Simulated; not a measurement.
# NiS2: how the settings move a single-point run

Question: which choices in the input matter for NiS2? The cell is built on a prototype (3R-MoS2 type) and needn't be the phase found in nature.

Method: reference: DFT, HSE06, plane waves, PAW.

1 further run of the same task is left out (it didn't finish).

### Step 1. Starting point

Symmetry: R3m, No. 160, trigonal system. Conventional cell: a = 3.451 Å, b = 3.451 Å, c = 14.752 Å, α = 90.00°, β = 90.00°, γ = 120.00°. Around Ni (site symmetry 3m) lie 6 S at 2.27 Å. S (site symmetry 3m) has 1 S at 2.18 Å and 3 Ni at 2.27 Å as nearest neighbours.

Coordinates:

```cif
data_structure
_symmetry_space_group_name_H-M 'R3m:H'
_symmetry_Int_Tables_number 160
_cell_length_a 3.4511
_cell_length_b 3.4511
_cell_length_c 14.7519
_cell_angle_alpha 90.000
_cell_angle_beta 90.000
_cell_angle_gamma 120.000
_cell_volume 152.15
loop_
_atom_site_label
_atom_site_type_symbol
_atom_site_symmetry_multiplicity
_atom_site_Wyckoff_symbol
_atom_site_fract_x
_atom_site_fract_y
_atom_site_fract_z
_atom_site_occupancy
Ni1 Ni 3 a 0.00000 0.00000 0.00003 1
S1 S 3 a 0.33333 0.66667 0.25941 1
S2 S 3 a 0.66667 0.33333 0.07389 1
```

### Step 2. The reference run

File input.yaml:

```yaml
crystal:
  lattice:
    - [1.7255317181, 0.996236202, 4.9172995063]
    - [-1.7255317181, 0.996236202, 4.9172995063]
    - [0.0, -1.9924724039, 4.9172995063]
  atoms:
    - { symbol: Ni, position: [-3.1406e-05, -3.1406e-05, -3.1406e-05] }
    - { symbol: S, position: [0.4072587151, 0.4072587151, 0.4072587151] }
    - { symbol: S, position: [0.2594393576, 0.2594393576, 0.2594393576] }
kpoints:
  mp_grid: { grid: [4, 4, 4] }
hamiltonian:
  xc: hse06
scf:
  occupations: { method: fermi_dirac, width: 0.02 }
  n_extra_bands: 4
output:
  forces: true
  stress: true
  eigenvalues: true
```

Run with:

```console
$ dft run input.yaml --threads 4 --pin off --max-ram 3686MiB --backend cpu --events-out ev --progress --plain --runs-dir out
```

The log of the run, shortened:

```text
Warning: output.stress: scf.convergence.dr2_threshold = 1e-7 eV (the SCF's general default) is looser than the 3e-10 eV advised for a printed stress (1e-10 eV for each atom of the cell: 3). What an SCF threshold leaves in a stress goes as its square root, and in the free energy as the [...]
Warning: output.stress: scf.exx.energy_threshold = 1e-6 eV is looser than the 3e-8 eV advised for a stress under a hybrid functional (1e-8 eV for each atom of the cell: 3). Every SCF of the exchange loop can meet its threshold on dr2 while the loop round them stops early: no threshold on [...]
Warning: RAYON_NUM_THREADS=4 ignored (pool sized by the plan → 4); use --threads N
[...]
scf.n_extra_bands = 4 over 15 filled bands (N_el = 30.0): the run solves 19 bands
[...]
Pseudopotentials: kind: paw
Pseudopotential: Ni, paw, valence charge 18, recommended cutoff 420 eV (normal), Ni.paw
Pseudopotential: S, paw, valence charge 6, recommended cutoff 420 eV (normal), S.paw
Functional definition: HSE06
[...]
Crystal: 3 atoms, lattice volume = 50.718 Å³
Basis set: ecut = 420 eV, 989 PW (Γ), FFT grids on a1−a3, a2−a3, a3, exchange–correlation on 48×48×72 points (8 copies of the dense FFT grid, shifted against one another)
Bands: 19, of which v1, the nominal top of the filled ones, is band 15 counted from 1 (14 counted from 0)
Symmetry: 6 space group operations
Space group: R3m (ITA 160), of the structure as read, at distance tolerance 3.7e-5 Å
k-points: 13 of 64 (time reversal used)
[...]
SCF iter   1: F=—  HF=-7644.052144 eV  |F-HF|=—  |Δ(HF+E_count)|=         —  Δρ=2.45e-2  dr2=2.78e-1  ethr=1.77e-3  ⟨swp⟩=9.0  Hψ=1196  notcnv=0
[...]
Frozen-core exchange: fock
[...]
SCF 2 stopped early in 8 iterations: F = -7642.975453 eV  dr2 = 3.80e-6
[...]
hybrid outer 1: dexx = +3.996e-2 eV, tail = 8.72e-5 eV
[...]
Frozen-core exchange: fock
[...]
hybrid outer 2: dexx = +3.467e-6 eV, tail = 1.19e-7 eV, Δε = 4.13e-3 eV (about 1.63e-4 eV left of the loop's levels), ΔF = 4.42e-3 eV/Å (tail 1.63e-3)
[...]
Frozen-core exchange: fock
[...]
SCF iter   4: F=-7642.975466 eV  HF=-7642.975466 eV  |F-HF|=6.28e-11  |Δ(HF+E_count)|=   2.43e-9  Δρ=5.70e-7  dr2=1.12e-10  ethr=6.42e-12  ⟨swp⟩=3.8  Hψ=576  notcnv=0
[...]
hybrid outer 3: dexx = +4.283e-9 eV, tail = 3.04e-10 eV, Δε = 1.99e-4 eV (about 1.70e-5 eV left of the loop's levels), ΔF = 1.58e-4 eV/Å (tail 7.39e-5)
hybrid SCF converged: 3 outer / 18 inner (+13 warm-up), last move |dexx| = 4.28e-9 eV, tail = 3.04e-10 eV
Stability not checked: this state was not tested for a lower state beside it, because the functional holds exact exchange (a hybrid, or Hartree-Fock), whose exchange loop this test does not read (fock_operator; see scf.lower_state_search)
Free energy (F): -7642.975466 eV
Frozen-core exchange: fock
[...]
E sigma→0 (E₀):  -7642.974324 eV
Entropy (-TS):   -0.002284 eV (-0.761 meV/atom)
Fermi energy:    9.750836 eV
[...]
--- Forces (eV/Å), atoms counted from 1 ---
  atom   1  Ni    -0.00000000     0.00000000     0.00620025
  atom   2  S      0.00000000    -0.00000000    -0.50213865
  atom   3  S     -0.00000000     0.00000000     0.49594305
[...]
--- Stress (GPa, compression-positive) ---
        1.079675      -0.000000       0.000000
       -0.000000       1.079675      -0.000000
        0.000000      -0.000000      -1.441743
  P = ⅓ Tr σ = 0.2392 GPa (2.392 kbar)
--- Band table (eV; the first three rows and the last of 13) ---
  k-point 0: bands = ["-100.3560", "-59.5660", "-58.9771", "-58.9771", "-9.7394", "-4.6880", "0.5782", "2.9321", "2.9321", "5.1202", "5.1202", "5.9071", "8.7270", "8.7270", "9.6412", "9.6412", "11.9003", "12.8663", "16.8193"]
[...]
```

Run time: 21 s. Hardware: 4 threads of Arm Neoverse N1, shared host; peak memory 0.75 GiB.

### Step 3. Changed: ecutfock_ratio 2

Changes to input.yaml since step 2:

```diff
@@ -16,2 +16,3 @@
   n_extra_bands: 4
+  exx: { ecutfock_ratio: 2 }
 output:
```

Run with:

```console
$ dft run input.yaml --threads 4 --pin off --max-ram 3686MiB --backend cpu --events-out ev --progress --plain --runs-dir out
```

The log of the run, shortened:

```text
Warning: output.stress: scf.convergence.dr2_threshold = 1e-7 eV (the SCF's general default) is looser than the 3e-10 eV advised for a printed stress (1e-10 eV for each atom of the cell: 3). What an SCF threshold leaves in a stress goes as its square root, and in the free energy as the [...]
Warning: output.stress: scf.exx.energy_threshold = 1e-6 eV is looser than the 3e-8 eV advised for a stress under a hybrid functional (1e-8 eV for each atom of the cell: 3). Every SCF of the exchange loop can meet its threshold on dr2 while the loop round them stops early: no threshold on [...]
settings of this run that can trade accuracy for cost: scf.exx.ecutfock_ratio: 1 (norm-conserving) | under the files' recommended ratio and basis.ecutrho_ratio (paw). Do not mix this run's numbers with those of runs without the same settings; the input reference describes each key
Warning: RAYON_NUM_THREADS=4 ignored (pool sized by the plan → 4); use --threads N
[...]
scf.n_extra_bands = 4 over 15 filled bands (N_el = 30.0): the run solves 19 bands
[...]
[... 2 set-up lines as earlier in the session ...]
[...]
Stability not checked: this state was not tested for a lower state beside it, because the functional holds exact exchange (a hybrid, or Hartree-Fock), whose exchange loop this test does not read (fock_operator; see scf.lower_state_search)
Free energy (F): -7642.973704 eV
Frozen-core exchange: fock
[...]
E sigma→0 (E₀):  -7642.972562 eV
Entropy (-TS):   -0.002284 eV (-0.761 meV/atom)
Fermi energy:    9.750753 eV
[...]
--- Forces (eV/Å), atoms counted from 1 ---
  atom   1  Ni    -0.00000000     0.00000000     0.00619831
  atom   2  S      0.00000000    -0.00000000    -0.50216925
  atom   3  S     -0.00000000     0.00000000     0.49597586
[...]
--- Stress (GPa, compression-positive) ---
        1.080132      -0.000000       0.000000
       -0.000000       1.080132      -0.000000
        0.000000      -0.000000      -1.442205
  P = ⅓ Tr σ = 0.2394 GPa (2.394 kbar)
--- Band table (eV; the first three rows and the last of 13) ---
  k-point 0: bands = ["-100.3562", "-59.5661", "-58.9772", "-58.9772", "-9.7394", "-4.6880", "0.5782", "2.9321", "2.9321", "5.1201", "5.1201", "5.9071", "8.7269", "8.7269", "9.6412", "9.6412", "11.9003", "12.8663", "16.8193"]
[...]
settings of this run that can trade accuracy for cost: scf.exx.ecutfock_ratio: 1 (norm-conserving) | under the files' recommended ratio and basis.ecutrho_ratio (paw). Do not mix this run's numbers with those of runs without the same settings; the input reference describes each key
```

It took 19 s on 4 threads of Arm Neoverse N1, shared host; peak memory 0.73 GiB.

The run with the changed ecutfock ratio converges; its total energy is not set against the reference here.

### Step 4. Variant: xc lc_wpbe

Changes to input.yaml since step 2:

```diff
@@ -12,3 +12,3 @@
 hamiltonian:
-  xc: hse06
+  xc: lc_wpbe
 scf:
```

Run with:

```console
$ dft run input.yaml --threads 4 --pin off --max-ram 3686MiB --backend cpu --events-out ev --progress --plain --runs-dir out
```

The log of the run, shortened:

```text
Warning: output.stress: scf.convergence.dr2_threshold = 1e-7 eV (the SCF's general default) is looser than the 3e-10 eV advised for a printed stress (1e-10 eV for each atom of the cell: 3). What an SCF threshold leaves in a stress goes as its square root, and in the free energy as the [...]
Warning: output.stress: scf.exx.energy_threshold = 1e-6 eV is looser than the 3e-8 eV advised for a stress under a hybrid functional (1e-8 eV for each atom of the cell: 3). Every SCF of the exchange loop can meet its threshold on dr2 while the loop round them stops early: no threshold on [...]
Warning: RAYON_NUM_THREADS=4 ignored (pool sized by the plan → 4); use --threads N
[...]
scf.n_extra_bands = 4 over 15 filled bands (N_el = 30.0): the run solves 19 bands
[...]
[... 3 set-up lines as earlier in the session ...]
Functional definition: LC-wPBE
[...]
Crystal: 3 atoms, lattice volume = 50.718 Å³
[...]
hybrid outer 5: dexx = +1.179e-8 eV, tail = 2.91e-9 eV, Δε = 1.94e-4 eV (about 3.26e-5 eV left of the loop's levels), ΔF = 5.96e-4 eV/Å (tail 2.31e-4)
hybrid SCF converged: 5 outer / 46 inner (+13 warm-up), last move |dexx| = 1.18e-8 eV, tail = 2.91e-9 eV
Stability not checked: this state was not tested for a lower state beside it, because the functional holds exact exchange (a hybrid, or Hartree-Fock), whose exchange loop this test does not read (fock_operator; see scf.lower_state_search)
Free energy (F): -7645.796207 eV
Frozen-core exchange: fock
[...]
E sigma→0 (E₀):  -7645.795504 eV
Entropy (-TS):   -0.001406 eV (-0.469 meV/atom)
Fermi energy:    10.493899 eV
[...]
--- Forces (eV/Å), atoms counted from 1 ---
  atom   1  Ni    -0.00000000     0.00000000     0.00197268
  atom   2  S      0.00000000    -0.00000000    -1.17567311
  atom   3  S     -0.00000000     0.00000000     1.17371353
[...]
--- Stress (GPa, compression-positive) ---
       -4.658098      -0.000000       0.000000
       -0.000000      -4.658098      -0.000000
        0.000000      -0.000000      -6.321574
  P = ⅓ Tr σ = -5.2126 GPa (-52.126 kbar)
--- Band table (eV; the first three rows and the last of 13) ---
  k-point 0: bands = ["-100.4192", "-61.1440", "-60.4098", "-60.4098", "-14.0750", "-8.5490", "-3.0795", "-0.4414", "-0.4414", "1.8479", "1.8479", "2.8510", "6.0543", "6.0543", "8.8350", "8.8350", "13.9085", "15.2940", "19.3922"]
[...]
```

It took 31 s on 4 threads of Arm Neoverse N1, shared host; peak memory 0.86 GiB.

After a change of functional the difference of the totals has no physical meaning; the pressure goes from 0.2 to -5.2 GPa and the largest force goes from 0.50 to 1.18 eV/Å. At this fixed cell a lower pressure means that this functional prefers a smaller volume than the reference. Cost: 59 SCF cycles against 31, 31 s against 21 s.

(Part 1 of 2 ends here.)
